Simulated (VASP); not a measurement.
Runs of VASP 6.6.1 on Cu. All rows change the cell; the cell of one of them follows. It takes space group Im-3m (No. 229, cubic). Conventional cell: a = 2.827 Å, b = 2.827 Å, c = 2.827 Å, α = 90.00°, β = 90.00°, γ = 90.00°. Cu (site symmetry m-3m) is surrounded by 8 Cu at 2.45 Å. This isn't the form of Cu at room conditions, which is fcc.

```csv
task,cell,cutoff (eV),k mesh for the DOS,occupations for the DOS,gap on the mesh (eV),pressure (GPa)
electric field gradients,"volume scaled by 0.9405, crystal datasets",520,-,-,none,10.4
relaxation of cell and atoms,relaxed from: cell and atoms relaxed from a first guess,600,-,-,none,0.0
single point,cell and atoms relaxed from a first guess,520,-,-,none,(a)
single point,volume scaled by 1.02,520,-,-,none,-2.1
```

Alike in all rows: level PBE; potentials or basis VASP PAW PBE potentials, release 64 (Cu); no spin polarisation; k mesh 16 × 16 × 16; smearing fermi-dirac 0.08 eV.

Problem. Estimate the missing entries.

Solution. (a) 0.8.

A gap of «none» marks a metal or a gap under the smearing width.

Run times: 4 timed runs behind this took 7.9 to 33 s of wall time each, on one MPI rank of Intel Xeon 6975P-C (Granite Rapids). For example: PBE single point (2 runs), 8 to 9.4 s each; PBE cell relaxation, 33 s. Launch command: `mpirun -np 1 vasp_std > vasp.out`. This isn't a like-for-like benchmark. The hosts were shared with other jobs.
